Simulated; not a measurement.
Steps from a short run of molecular dynamics on a 2×2×2 supercell (16 atoms) of GaP (CsCl type), relaxed with r2SCAN; forces from PBEsol, 2×2×2 mesh, Fermi-Dirac smearing of 0.039 eV, constant energy and volume (NVE), started at 450 K. Classical nuclei, no spin polarisation; a few dozen steps show the first response, not equilibrium. The structure comes from a prototype and may be hypothetical.

Cell vectors in Å:
```
6.3729 0.0000 0.0000
0.0000 6.3729 0.0000
0.0000 0.0000 6.3729
```

**Question.** At 36 fs positions (Å), velocities (Å/fs) and forces (eV/Å) are
```
Ga -0.0056  0.0208 -0.0618    0.0002 -0.0003 -0.0013    0.1488 -0.4932  0.2500
P   1.5424  1.5273  1.6360   -0.0013 -0.0011  0.0001   -0.0357  0.2687 -0.2349
Ga  0.0807  0.0508  3.1272    0.0016  0.0011 -0.0018   -0.3551 -0.2386 -0.1129
P   1.4686  1.4562  4.7689   -0.0005 -0.0055  0.0001    0.7666 -0.3314  0.0743
Ga  0.1246  3.1841  0.0091    0.0023  0.0001  0.0006   -0.6486  0.0311  0.2385
P   1.7369  4.8763  1.5279    0.0063  0.0045 -0.0033    0.5224  0.3687 -0.2887
Ga -0.0430  3.2788  3.1470   -0.0013  0.0023 -0.0009   -0.0010 -0.1353  0.0758
P   1.4533  4.6623  4.8058   -0.0054 -0.0026  0.0004   -0.4207  0.0692 -0.2022
Ga  3.2606  0.0099  0.0032    0.0002 -0.0004  0.0010   -1.1207 -0.3251  0.5432
P   4.6095  1.4747  1.4532   -0.0047 -0.0027 -0.0026    0.0954  0.2629  0.3287
Ga  3.2980 -0.0187  3.2585    0.0027 -0.0002  0.0017   -0.2285  0.1501 -0.2262
P   4.7363  1.4965  5.0456   -0.0002  0.0005  0.0057    0.3001  0.8633 -0.3499
Ga  3.0395  3.1461 -0.0710   -0.0035 -0.0010 -0.0016    0.3369  0.0536  0.1784
P   4.8812  4.7466  1.6585    0.0047 -0.0008  0.0007    0.5016  0.0142 -0.1968
Ga  3.2487  3.2266  3.1884    0.0017  0.0006  0.0000   -0.0286 -0.1975 -0.0780
P   4.4832  4.9079  4.9223   -0.0078  0.0027  0.0046    0.1670 -0.3605  0.0008
```
Where are the atoms one step (3 fs) later, and what forces do they feel?

**Answer.**
```
Ga -0.0048  0.0196 -0.0655    0.1180 -0.5060  0.2693
P   1.5383  1.5242  1.6360   -0.0624  0.3136 -0.2351
Ga  0.0854  0.0539  3.1218   -0.3767 -0.2611 -0.1307
P   1.4681  1.4393  4.7693    0.8100 -0.3169  0.0741
Ga  0.1312  3.1844  0.0111   -0.6931  0.0012  0.2681
P   1.7565  4.8903  1.5175    0.5226  0.3566 -0.2573
Ga -0.0469  3.2856  3.1442    0.0266 -0.1486  0.0848
P   1.4365  4.6546  4.8066   -0.4447  0.0482 -0.2502
Ga  3.2606  0.0086  0.0064   -1.1880 -0.2989  0.5636
P   4.5954  1.4670  1.4458    0.1424  0.3085  0.3160
Ga  3.3059 -0.0192  3.2634   -0.2491  0.1479 -0.2401
P   4.7360  1.4992  5.0621    0.3301  0.9033 -0.3065
Ga  3.0292  3.1431 -0.0758    0.3564  0.0507  0.1834
P   4.8961  4.7442  1.6603    0.5350  0.0048 -0.1858
Ga  3.2537  3.2284  3.1882   -0.0353 -0.1796 -0.0918
P   4.4599  4.9155  4.9360    0.2082 -0.4237 -0.0616
```
The temperature goes from 364.9 to 368.1 K.

Run time: the PBEsol dynamics run behind this (16 atoms in its input) needed 84 s (wall time) on 4 threads of Arm Neoverse V2, with a peak memory of 0.93 GiB. Command: `dft run input.yaml --threads 4 --pin off --max-ram 3686MiB --backend cpu --events-out ev --progress --plain --runs-dir out`. The host was shared, so the time is rough. The program was a development build.
